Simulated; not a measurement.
Formation energy of SrAl4 (BaAl4-type structure)

The computed numbers are results of PBE with spin–orbit coupling (two-component spinors) in a plane-wave PAW code at 420 eV, 10×10×10 k-mesh, Gaussian smearing of 0.05 eV. The datasets are the program's generated set soft_2.

The compound is reported in the structure type of the start.

It takes space group I4/mmm (No. 139, tetragonal). Conventional cell: a = 4.460 Å, b = 4.460 Å, c = 11.256 Å, α = 90.00°, β = 90.00°, γ = 90.00°. Sr (site symmetry 4/mmm) is surrounded by 16 Al at 3.41 to 3.59 Å. Al (site symmetry -4m2) has 4 Al at 2.69 Å as nearest neighbours. Al (site symmetry 4mm) has 5 Al at 2.62 to 2.69 Å as nearest neighbours. (Neighbours are counted to 15 % beyond the shortest distance.)

The elements were computed in their standard states with the same datasets, cutoff and functional. Total energies depend on the potentials used, so only differences within one code and one set of settings carry meaning.

Energy of the relaxed cell (5 atoms, smearing extrapolated to zero): -5695.975 eV. Elements, in eV/atom: Sr -3544.831, Al -537.501.

**Question.** What is the formation energy?

**Answer.** [-5695.975 − (1 × -3544.831 + 4 × -537.501)] / 5 = -0.23 eV/atom, or -22 kJ per mole of atoms.

The value is for 0 K, without zero-point energy. A negative value shows stability against the elements alone, not against other compounds or structures.

Time and hardware: the run behind this (5 atoms in its input, 3 SCF iterations) took 3 min of wall time on 4 threads of Arm Neoverse V2, with a peak memory of 2.5 GiB. Launch command: `dft run input.yaml --threads 4 --pin off --max-ram 7168MiB --backend cpu --events-out ev --progress --plain --runs-dir out`. The host was shared, and the program was a development build.
